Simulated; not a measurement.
# HfSi (CsCl type): equation of state

Aim: the bulk modulus of HfSi (CsCl type) from energies at several volumes around the relaxed one. The start comes from a prototype table, not from a measured structure.

Method: DFT r²SCAN, scalar-relativistic, plane waves, PAW.

2 further runs of the same task are left out: 2 that didn't finish. Runs told in other sessions of the task aren't counted.

### 1 The structure to begin with

The structure is cubic, space group Pm-3m (No. 221). The conventional cell has a = 3.271 Å, b = 3.271 Å, c = 3.271 Å, α = 90.00°, β = 90.00°, γ = 90.00°. Hf (site symmetry m-3m) has 8 Si at 2.83 Å in its first shell of neighbours. Around Si (site symmetry m-3m) lie 8 Hf at 2.83 Å.

As a file:

```xyz
2
Lattice="3.2714 0.0000 0.0000 0.0000 3.2714 0.0000 0.0000 0.0000 3.2714" Properties=species:S:1:pos:R:3 pbc="T T T"
Hf    0.0000    0.0000    0.0000
Si    1.6357    1.6357    1.6357
```

This cell comes from an earlier session at r²SCAN: 17.506 Å³/atom at 0.00 GPa, on a 10×10×10 mesh.

Volume factors to run: 0.980, 1.020, 0.960, 1.040, 1.070.

### 2 At 0.980 of the relaxed volume

input.yaml reads:

```yaml
crystal:
  lattice:
    - [3.2494829536, 0.0, 0.0]
    - [0.0, 3.2494829536, 0.0]
    - [0.0, 0.0, 3.2494829536]
  atoms:
    - { symbol: Hf, position: [0.0, 0.0, 0.0] }
    - { symbol: Si, position: [0.5, 0.5, 0.5] }
basis:
  ecutwfc: 500
  ecutrho_ratio: 4
kpoints:
  mp_grid: { grid: [10, 10, 10] }
hamiltonian:
  xc: r2scan
scf:
  occupations: { method: gaussian, width: 0.05 }
output:
  forces: true
  stress: true
  eigenvalues: true
```

The run is started by

```bash
> dft run input.yaml --threads 2 --pin off --max-ram 2662MiB --backend cpu --events-out ev --progress --plain --runs-dir out
```

Log (excerpt; [...] marks lines left out):

```text
Warning: RAYON_NUM_THREADS=2 ignored (pool sized by the plan → 2); use --threads N
[...]
Pseudopotentials: kind: paw
Pseudopotential: Hf, paw, valence charge 26, recommended cutoff 500 eV (meta_gga), Hf.paw
Pseudopotential: Si, paw, valence charge 4, recommended cutoff 500 eV (meta_gga), Si.paw
Functional definition: r2SCAN
[...]
Crystal: 2 atoms, lattice volume = 34.312 Å³
Basis set: ecut = 500 eV, 895 PW (Γ), exchange–correlation on 96×96×96 points (64 copies of the dense FFT grid, shifted against one another)
Bands: 19, of which v1, the nominal top of the filled ones, is band 15 counted from 1 (14 counted from 0)
Symmetry: 48 space group operations
Space group: Pm-3m (ITA 221), of the structure as read, at distance tolerance 3.2e-5 Å
k-points: 56 of 1000
[...]
SCF iter   1: F=—  HF=-16372.509540 eV  |F-HF|=—  |Δ(HF+E_count)|=         —  Δρ=8.65e-3  dr2=3.24e-2  dr2_τ=2.35e-2  ethr=1.77e-3  ⟨swp⟩=5.2  Hψ=4639  notcnv=0
[...]
SCF iter   7: F=-16372.521933 eV  HF=-16372.521933 eV  |F-HF|=2.73e-9  |Δ(HF+E_count)|=   1.23e-6  Δρ=1.03e-5  dr2=1.85e-8  dr2_τ=1.21e-9  ethr=3.33e-10  ⟨swp⟩=3.4  Hψ=4945  notcnv=0
[...]
SCF converged after 7 iterations
Free energy (F): -16372.521933 eV
[...]
E sigma→0 (E₀):  -16372.519939 eV
Entropy (-TS):   -0.003987 eV (-1.994 meV/atom)
Fermi energy:    17.457218 eV
[...]
--- Forces (eV/Å), atoms counted from 1 ---
  atom   1  Hf    -0.00000000     0.00000000     0.00000000
  atom   2  Si     0.00000000     0.00000000    -0.00000000
[...]
--- Stress (GPa, compression-positive) ---
        2.770468      -0.000000       0.000000
       -0.000000       2.770468       0.000000
        0.000000       0.000000       2.770468
  P = ⅓ Tr σ = 2.7705 GPa (27.705 kbar)
--- Band table (eV; the first three rows and the last of 56) ---
  k-point 0: bands = ["-46.0825", "-13.9903", "-13.9903", "-13.9903", "5.4484", "5.4783", "5.4783", "5.4783", "5.4877", "5.4978", "5.4978", "5.4978", "15.3588", "15.3588", "19.5080", "19.5080", "19.5080", "21.5115", "21.5115"]
[...]
```

Run time: 2.2 s. Hardware: 2 threads of Arm Neoverse V2, shared host; peak memory 0.4 GiB.

In short: volume 17.156 Å³/atom, pressure 2.77 GPa, no gap.

### 3 At 1.020 of the relaxed volume

input.yaml, as its differences from that of step 2:

```diff
@@ -2,5 +2,5 @@
   lattice:
-    - [3.2494829536, 0.0, 0.0]
-    - [0.0, 3.2494829536, 0.0]
-    - [0.0, 0.0, 3.2494829536]
+    - [3.2931053797, 0.0, 0.0]
+    - [0.0, 3.2931053797, 0.0]
+    - [0.0, 0.0, 3.2931053797]
   atoms:
```

The run is started by

```bash
> dft run input.yaml --threads 2 --pin off --max-ram 2662MiB --backend cpu --events-out ev --progress --plain --runs-dir out
```

Log (excerpt; [...] marks lines left out):

```text
Warning: RAYON_NUM_THREADS=2 ignored (pool sized by the plan → 2); use --threads N
[...]
[... 4 set-up lines as earlier in the session ...]
[...]
Crystal: 2 atoms, lattice volume = 35.712 Å³
Basis set: ecut = 500 eV, 925 PW (Γ), exchange–correlation on 100×100×100 points (64 copies of the dense FFT grid, shifted against one another)
Bands: 19, of which v1, the nominal top of the filled ones, is band 15 counted from 1 (14 counted from 0)
[... 1 set-up line as earlier in the session ...]
Space group: Pm-3m (ITA 221), of the structure as read, at distance tolerance 3.3e-5 Å
k-points: 56 of 1000
[...]
SCF iter   1: F=—  HF=-16372.512127 eV  |F-HF|=—  |Δ(HF+E_count)|=         —  Δρ=8.38e-3  dr2=3.00e-2  dr2_τ=2.28e-2  ethr=1.77e-3  ⟨swp⟩=5.1  Hψ=4644  notcnv=0
[...]
SCF iter   7: F=-16372.522341 eV  HF=-16372.522341 eV  |F-HF|=6.13e-10  |Δ(HF+E_count)|=   7.76e-7  Δρ=7.09e-6  dr2=9.75e-9  dr2_τ=4.58e-10  ethr=3.33e-10  ⟨swp⟩=3.3  Hψ=4960  notcnv=0
[...]
SCF converged after 7 iterations
Free energy (F): -16372.522341 eV
[...]
E sigma→0 (E₀):  -16372.520217 eV
Entropy (-TS):   -0.004249 eV (-2.124 meV/atom)
Fermi energy:    16.703601 eV
[...]
--- Forces (eV/Å), atoms counted from 1 ---
  atom   1  Hf    -0.00000000     0.00000000    -0.00000000
  atom   2  Si    -0.00000000     0.00000000    -0.00000000
[...]
--- Stress (GPa, compression-positive) ---
       -2.488720       0.000000       0.000000
       -0.000000      -2.488720       0.000000
        0.000000       0.000000      -2.488720
  P = ⅓ Tr σ = -2.4887 GPa (-24.887 kbar)
--- Band table (eV; the first three rows and the last of 56) ---
  k-point 0: bands = ["-46.9865", "-14.8894", "-14.8894", "-14.8894", "4.5716", "4.5716", "4.5716", "4.5790", "4.5893", "4.5893", "4.5893", "4.9325", "14.7438", "14.7438", "18.6296", "18.6296", "18.6296", "20.6026", "20.6026"]
[...]
```

Wall time 2.9 s (2 threads of Arm Neoverse V2, shared host); peak memory 0.41 GiB.

Read off: volume 17.856 Å³/atom, pressure -2.49 GPa, no gap.

### 4 Scaling the volume by 0.960

input.yaml, as its differences from that of step 3:

```diff
@@ -2,5 +2,5 @@
   lattice:
-    - [3.2931053797, 0.0, 0.0]
-    - [0.0, 3.2931053797, 0.0]
-    - [0.0, 0.0, 3.2931053797]
+    - [3.2272255225, 0.0, 0.0]
+    - [0.0, 3.2272255225, 0.0]
+    - [0.0, 0.0, 3.2272255225]
   atoms:
```

The run is started by

```bash
> dft run input.yaml --threads 2 --pin off --max-ram 2662MiB --backend cpu --events-out ev --progress --plain --runs-dir out
```

Log (excerpt; [...] marks lines left out):

```text
Warning: RAYON_NUM_THREADS=2 ignored (pool sized by the plan → 2); use --threads N
[...]
[... 4 set-up lines as earlier in the session ...]
[...]
Crystal: 2 atoms, lattice volume = 33.612 Å³
Basis set: ecut = 500 eV, 847 PW (Γ), exchange–correlation on 96×96×96 points (64 copies of the dense FFT grid, shifted against one another)
Bands: 19, of which v1, the nominal top of the filled ones, is band 15 counted from 1 (14 counted from 0)
[... 2 set-up lines as earlier in the session ...]
k-points: 56 of 1000
[...]
SCF iter   1: F=—  HF=-16372.490145 eV  |F-HF|=—  |Δ(HF+E_count)|=         —  Δρ=8.84e-3  dr2=3.40e-2  dr2_τ=2.41e-2  ethr=1.77e-3  ⟨swp⟩=5.2  Hψ=4658  notcnv=0
[...]
SCF iter   7: F=-16372.503217 eV  HF=-16372.503217 eV  |F-HF|=3.20e-10  |Δ(HF+E_count)|=   1.47e-7  Δρ=3.17e-6  dr2=1.77e-9  dr2_τ=3.17e-10  ethr=3.33e-10  ⟨swp⟩=5.2  Hψ=4737  notcnv=0
[...]
SCF converged after 7 iterations
Free energy (F): -16372.503217 eV
[...]
E sigma→0 (E₀):  -16372.501324 eV
Entropy (-TS):   -0.003786 eV (-1.893 meV/atom)
Fermi energy:    17.854385 eV
[...]
--- Forces (eV/Å), atoms counted from 1 ---
  atom   1  Hf    -0.00000000     0.00000000    -0.00000000
  atom   2  Si     0.00000000     0.00000000     0.00000000
[...]
--- Stress (GPa, compression-positive) ---
        5.845753       0.000000       0.000000
        0.000000       5.845753       0.000000
        0.000000       0.000000       5.845753
  P = ⅓ Tr σ = 5.8458 GPa (58.458 kbar)
--- Band table (eV; the first three rows and the last of 56) ---
  k-point 0: bands = ["-45.6094", "-13.5193", "-13.5193", "-13.5193", "5.7241", "5.9533", "5.9533", "5.9533", "5.9639", "5.9737", "5.9737", "5.9737", "15.6820", "15.6820", "19.9753", "19.9753", "19.9753", "21.9894", "21.9894"]
[...]
```

It took 2.2 s on 2 threads of Arm Neoverse V2, shared host; peak memory 0.4 GiB.

This gives: volume 16.806 Å³/atom, pressure 5.85 GPa, a metal on this mesh.

### 5 At 1.040 of the relaxed volume

input.yaml, as its differences from that of step 4:

```diff
@@ -2,5 +2,5 @@
   lattice:
-    - [3.2272255225, 0.0, 0.0]
-    - [0.0, 3.2272255225, 0.0]
-    - [0.0, 0.0, 3.2272255225]
+    - [3.3144897801, 0.0, 0.0]
+    - [0.0, 3.3144897801, 0.0]
+    - [0.0, 0.0, 3.3144897801]
   atoms:
@@ -21 +21,5 @@
   eigenvalues: true
+  write_density: true
+  write_potential: true
+  elf: true
+  volumetric_format: npy
```

The run is started by

```bash
> dft run input.yaml --threads 2 --pin off --max-ram 2662MiB --backend cpu --events-out ev --progress --plain --runs-dir out
```

Log (excerpt; [...] marks lines left out):

```text
Warning: RAYON_NUM_THREADS=2 ignored (pool sized by the plan → 2); use --threads N
[...]
[... 4 set-up lines as earlier in the session ...]
[...]
Crystal: 2 atoms, lattice volume = 36.412 Å³
Basis set: ecut = 500 eV, 925 PW (Γ), exchange–correlation on 100×100×100 points (64 copies of the dense FFT grid, shifted against one another)
Bands: 19, of which v1, the nominal top of the filled ones, is band 15 counted from 1 (14 counted from 0)
[... 2 set-up lines as earlier in the session ...]
k-points: 56 of 1000
[...]
SCF iter   1: F=—  HF=-16372.497353 eV  |F-HF|=—  |Δ(HF+E_count)|=         —  Δρ=8.21e-3  dr2=2.83e-2  dr2_τ=2.26e-2  ethr=1.77e-3  ⟨swp⟩=5.1  Hψ=4648  notcnv=0
[...]
SCF iter   7: F=-16372.506460 eV  HF=-16372.506460 eV  |F-HF|=1.38e-9  |Δ(HF+E_count)|=   1.32e-6  Δρ=1.02e-5  dr2=2.21e-8  dr2_τ=1.12e-9  ethr=3.33e-10  ⟨swp⟩=6.6  Hψ=7524  notcnv=0
[...]
SCF converged after 7 iterations
Free energy (F): -16372.506460 eV
[...]
E sigma→0 (E₀):  -16372.504381 eV
Entropy (-TS):   -0.004157 eV (-2.078 meV/atom)
Fermi energy:    16.346322 eV
[...]
--- Forces (eV/Å), atoms counted from 1 ---
  atom   1  Hf    -0.00000000     0.00000000     0.00000000
  atom   2  Si     0.00000000    -0.00000000     0.00000000
[...]
--- Stress (GPa, compression-positive) ---
       -4.744695       0.000000       0.000000
        0.000000      -4.744695       0.000000
        0.000000       0.000000      -4.744695
  P = ⅓ Tr σ = -4.7447 GPa (-47.447 kbar)
--- Band table (eV; the first three rows and the last of 56) ---
  k-point 0: bands = ["-47.4179", "-15.3181", "-15.3181", "-15.3181", "4.1390", "4.1390", "4.1390", "4.1456", "4.1560", "4.1560", "4.1560", "4.6906", "14.4511", "14.4511", "18.2161", "18.2161", "18.2161", "20.1704", "20.1704"]
[...]
```

It took 3.6 s on 2 threads of Arm Neoverse V2, shared host; peak memory 0.41 GiB.

This gives: volume 18.206 Å³/atom, pressure -4.74 GPa, metallic.

Density in a lattice plane of the grid's cell (edges 3.31 and 3.31 Å, at 0.000 of the third edge), which holds Hf.

Values in e/Å³, 12 rows by 12 columns:
```
25.26 17.96  7.06  1.67  0.40  0.20  0.18  0.20  0.40  1.67  7.06 17.96
 9.90  7.06  2.85  0.77  0.27  0.18  0.17  0.18  0.27  0.77  2.85  7.06
 2.27  1.67  0.77  0.32  0.20  0.17  0.17  0.17  0.20  0.32  0.77  1.67
 0.49  0.40  0.27  0.20  0.18  0.17  0.17  0.17  0.18  0.20  0.27  0.40
 0.21  0.20  0.18  0.17  0.17  0.18  0.18  0.18  0.17  0.17  0.18  0.20
 0.18  0.18  0.17  0.17  0.17  0.18  0.18  0.18  0.17  0.17  0.17  0.18
 0.21  0.20  0.18  0.17  0.17  0.18  0.18  0.18  0.17  0.17  0.18  0.20
 0.49  0.40  0.27  0.20  0.18  0.17  0.17  0.17  0.18  0.20  0.27  0.40
 2.27  1.67  0.77  0.32  0.20  0.17  0.17  0.17  0.20  0.32  0.77  1.67
 9.90  7.06  2.85  0.77  0.27  0.18  0.17  0.18  0.27  0.77  2.85  7.06
25.26 17.96  7.06  1.67  0.40  0.20  0.18  0.20  0.40  1.67  7.06 17.96
35.50 25.26  9.90  2.27  0.49  0.21  0.18  0.21  0.49  2.27  9.90 25.26
```
Columns run along the first of these edges and rows up along the second, over one cell in 12 and 12 even steps from the bottom left corner. Atoms in the plane (fractional): Hf at (0.00, 0.00).

ELF in the same plane.

Values, 12 rows by 12 columns:
```
0.81 0.83 0.78 0.48 0.19 0.23 0.35 0.23 0.19 0.48 0.78 0.83
0.82 0.78 0.59 0.27 0.14 0.25 0.35 0.25 0.14 0.27 0.59 0.78
0.58 0.48 0.27 0.13 0.16 0.30 0.36 0.30 0.16 0.13 0.27 0.48
0.23 0.19 0.14 0.16 0.25 0.34 0.36 0.34 0.25 0.16 0.14 0.19
0.23 0.23 0.25 0.30 0.34 0.36 0.37 0.36 0.34 0.30 0.25 0.23
0.35 0.35 0.35 0.36 0.36 0.37 0.37 0.37 0.36 0.36 0.35 0.35
0.23 0.23 0.25 0.30 0.34 0.36 0.37 0.36 0.34 0.30 0.25 0.23
0.23 0.19 0.14 0.16 0.25 0.34 0.36 0.34 0.25 0.16 0.14 0.19
0.58 0.48 0.27 0.13 0.16 0.30 0.36 0.30 0.16 0.13 0.27 0.48
0.82 0.78 0.59 0.27 0.14 0.25 0.35 0.25 0.14 0.27 0.59 0.78
0.81 0.83 0.78 0.48 0.19 0.23 0.35 0.23 0.19 0.48 0.78 0.83
0.76 0.81 0.82 0.58 0.23 0.23 0.35 0.23 0.23 0.58 0.82 0.81
```
Columns run along the first of these edges and rows up along the second, over one cell in 12 and 12 even steps from the bottom left corner. Atoms in the plane (fractional): Hf at (0.00, 0.00).

Both are smooth fields of the valence electrons: close to the nuclei they are not physical.

The highest ELF values outside the cores: 0.75 in the shell around Si, 1.0 Å from Si.

ELF in the plane through atom 1 (Hf) and two of its nearest Si neighbours, 7.2 Å on a side, that atom in the middle and its first bond to the right.

Ten even steps from ' ' (0.12) to '@' (0.84):
```
++--..  ::----..    ::--++##%%%%%%%%##++==..  ::--
**::  --%%@@@@%%==  ..++%%##++--==##%%##--  ::##@@
##::  **@@@@@@@@##..  **%%**::++--==%%##::  ++@@@@
**::  ++@@@@@@@@**....**%%##------++%%##::  ==@@@@
++::    ==####**::  ::++##%%##**##%%##++::    ==##
----::..        ..::----==**##%%##**==----::..    
==**####++==::::--::..      ..::------==**####**==
##%%####%%%%**==..  ::++**==..    --++##%%####%%%%
##==--::++%%##==  ::##@@@@@@##::  ==##%%++--::++%%
##::++++--##%%==  --@@@@%%@@@@--  ==%%##--++++::##
%%++::--++%%##==  ::##@@@@@@##::  ==##%%++::--==##
%%%%####%%##++--    ..==**++::  ..==**%%%%####%%##
==**####**==------::..      ..::--::::==++####**==
    ..::----==**##%%##**==----::..        ..::----
##==    ::++##%%##**##%%##++::  ::**####==    ::++
@@@@==  ::##%%++------##%%**....**@@@@@@@@++  ::**
@@@@++  ::##%%==--++::**%%**  ..##@@@@@@@@**  ::##
@@##::  --##%%##==--++##%%++..  ==%%@@@@%%--  ::**
--::  ..==++##%%%%%%%%##++--::    ..----::  ..--++
```
Atoms in the plane (Å from the middle): Si (1.0, 2.7), Si (2.9, 0.0), Si (-2.9, 0.0), Si (-1.0, -2.7), Hf (-1.9, 2.7), Hf (0.0, 0.0), Hf (1.9, -2.7).

### 6 Scaling the volume by 1.070

input.yaml reads:

```yaml
crystal:
  lattice:
    - [3.3460582494, 0.0, 0.0]
    - [0.0, 3.3460582494, 0.0]
    - [0.0, 0.0, 3.3460582494]
  atoms:
    - { symbol: Hf, position: [0.0, 0.0, 0.0] }
    - { symbol: Si, position: [0.5, 0.5, 0.5] }
basis:
  ecutwfc: 500
  ecutrho_ratio: 4
kpoints:
  mp_grid: { grid: [10, 10, 10] }
hamiltonian:
  xc: r2scan
scf:
  occupations: { method: gaussian, width: 0.05 }
output:
  forces: true
  stress: true
  eigenvalues: true
```

The run is started by

```bash
> dft run input.yaml --threads 2 --pin off --max-ram 2662MiB --backend cpu --events-out ev --progress --plain --runs-dir out
```

Log (excerpt; [...] marks lines left out):

```text
Warning: RAYON_NUM_THREADS=2 ignored (pool sized by the plan → 2); use --threads N
[...]
[... 4 set-up lines as earlier in the session ...]
[...]
Crystal: 2 atoms, lattice volume = 37.463 Å³
Basis set: ecut = 500 eV, 949 PW (Γ), exchange–correlation on 100×100×100 points (64 copies of the dense FFT grid, shifted against one another)
Bands: 19, of which v1, the nominal top of the filled ones, is band 15 counted from 1 (14 counted from 0)
[... 2 set-up lines as earlier in the session ...]
k-points: 56 of 1000
[...]
SCF iter   1: F=—  HF=-16372.457907 eV  |F-HF|=—  |Δ(HF+E_count)|=         —  Δρ=7.97e-3  dr2=2.59e-2  dr2_τ=2.27e-2  ethr=1.77e-3  ⟨swp⟩=5.1  Hψ=4653  notcnv=0
[...]
SCF iter   7: F=-16372.465206 eV  HF=-16372.465206 eV  |F-HF|=2.51e-10  |Δ(HF+E_count)|=   1.71e-7  Δρ=2.27e-6  dr2=1.70e-9  dr2_τ=1.62e-10  ethr=3.33e-10  ⟨swp⟩=5.6  Hψ=4868  notcnv=0
[...]
SCF converged after 7 iterations
Free energy (F): -16372.465206 eV
[...]
E sigma→0 (E₀):  -16372.463199 eV
Entropy (-TS):   -0.004014 eV (-2.007 meV/atom)
Fermi energy:    15.835578 eV
[...]
--- Forces (eV/Å), atoms counted from 1 ---
  atom   1  Hf    -0.00000000    -0.00000000    -0.00000000
  atom   2  Si     0.00000000     0.00000000    -0.00000000
[...]
--- Stress (GPa, compression-positive) ---
       -7.772664      -0.000000       0.000000
       -0.000000      -7.772664       0.000000
        0.000000       0.000000      -7.772664
  P = ⅓ Tr σ = -7.7727 GPa (-77.727 kbar)
--- Band table (eV; the first three rows and the last of 56) ---
  k-point 0: bands = ["-48.0372", "-15.9334", "-15.9334", "-15.9334", "3.5183", "3.5183", "3.5183", "3.5237", "3.5343", "3.5343", "3.5343", "4.3450", "14.0299", "14.0299", "17.6237", "17.6237", "17.6237", "19.5500", "19.5500"]
[...]
```

Wall time 3 s (2 threads of Arm Neoverse V2, shared host); peak memory 0.41 GiB.

Result: volume 18.731 Å³/atom, pressure -7.77 GPa, metallic.

### 7 The fit

Energies have the smearing extrapolated to zero and count from the lowest point.

| volume (Å³/atom) | energy (meV/atom) | pressure (GPa) | gap (eV) |
| --- | --- | --- | --- |
| 16.806 | 12.24 | 5.85 | metal |
| 17.156 | 2.93 | 2.77 | metal |
| 17.506 | 0.00 | 0.00 | metal |
| 17.856 | 2.79 | -2.49 | metal |
| 18.206 | 10.71 | -4.74 | metal |
| 18.731 | 31.30 | -7.77 | metal |

volume (Å³/atom), energy (meV/atom) and a bar:
```
    16.81       12.2 ############
    17.16        2.9 ###
    17.51        0.0 
    17.86        2.8 ###
    18.21       10.7 ##########
    18.73       31.3 ##############################
```

### 8 Results

| quantity | value |
| --- | --- |
| V0 | 17.505 Å³/atom |
| B0 | 131 GPa |
| B0′ | 4.1 |
| scatter of the fit | 0.013 meV/atom |

What this shows: The fitted minimum lies at 17.51 Å³/atom, and the bulk modulus is 131 GPa. One per cent of compression takes about 1.3 GPa. These are values at 0 K without zero-point motion. Spin–orbit coupling is left out, though the cell holds Hf; in elements this heavy it can shift levels and gaps by tenths of an eV. A separate test found that a distortion of this cell lowers its energy, so it is no minimum.
